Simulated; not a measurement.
Computed with an electronic-structure code, DFT PBE, scalar-relativistic, plane waves, PAW. Settings: cutoff 420 eV, Γ-centred meshes spaced at most about 0.3 Å⁻¹, and about 0.25 Å⁻¹ or finer for metals (2π included), Gaussian smearing. No spin polarisation.

Each guess is relaxed in cell and atoms at zero pressure, on a coarse mesh first where it starts far from rest and then on a converged one. The steps can't lower the symmetry of the start, but it can rise. Energies are static (0 K, no zero-point motion).

Two unrelaxed guesses for ScAl₃F:

Guess 1.

```yaml
crystal:
  lattice:
    - [4.39294, 0.00000, 0.00000]
    - [0.00000, 4.39294, 0.00000]
    - [0.00000, 0.00000, 4.39294]
  atoms:
    - { symbol: Sc, position: [0.50000, 0.50000, 0.50000] }
    - { symbol: Al, position: [0.00000, 0.50000, 0.50000] }
    - { symbol: Al, position: [0.50000, 0.00000, 0.50000] }
    - { symbol: Al, position: [0.50000, 0.50000, 0.00000] }
    - { symbol: F, position: [0.00000, 0.00000, 0.00000] }
```

Guess 2.

```yaml
crystal:
  lattice:
    - [3.98863, 0.00000, 0.00000]
    - [0.00000, 3.98863, 0.00000]
    - [0.00000, 0.00000, 3.98863]
  atoms:
    - { symbol: Sc, position: [0.50000, 0.50000, 0.50000] }
    - { symbol: Al, position: [0.50000, 0.00000, 0.00000] }
    - { symbol: Al, position: [0.00000, 0.50000, 0.00000] }
    - { symbol: Al, position: [0.00000, 0.00000, 0.50000] }
    - { symbol: F, position: [0.00000, 0.00000, 0.00000] }
```

Question: Which guess leads to the lower structure, and by how much?

Answer: Guess 2 ends lower, by 1.31 eV/atom. Guess 1: Pm-3m at 17.0 Å³/atom → Pm-3m (antiperovskite type) at 32.5 Å³/atom; Guess 2: Pm-3m at 12.7 Å³/atom → Pm-3m (antiperovskite type) at 17.0 Å³/atom. The shortest distance is 2.73 Å (Sc–Al) in the end of guess 1 and 2.20 Å (Al–F) in the end of guess 2. End of guess 1. Conventional cell: a = 5.457 Å. Sc has 6 Al at 2.73 Å; around Al lie 2 Sc at 2.73 Å, 4 F at 3.86 Å and 8 Al at 3.86 Å; F has 12 Al at 3.86 Å (long contacts). End of guess 2. Conventional cell: a = 4.401 Å. Sc is surrounded by 12 Al at 3.11 Å; around Al lie 2 F at 2.20 Å, 4 Sc at 3.11 Å and 8 Al at 3.11 Å; F is surrounded by 6 Al at 2.20 Å.

Ends held by symmetry can be saddle points. A magnetic state wasn't ruled out in cells without spin, among them Pm-3m at 17.0 Å³/atom, Pm-3m at 32.5 Å³/atom.
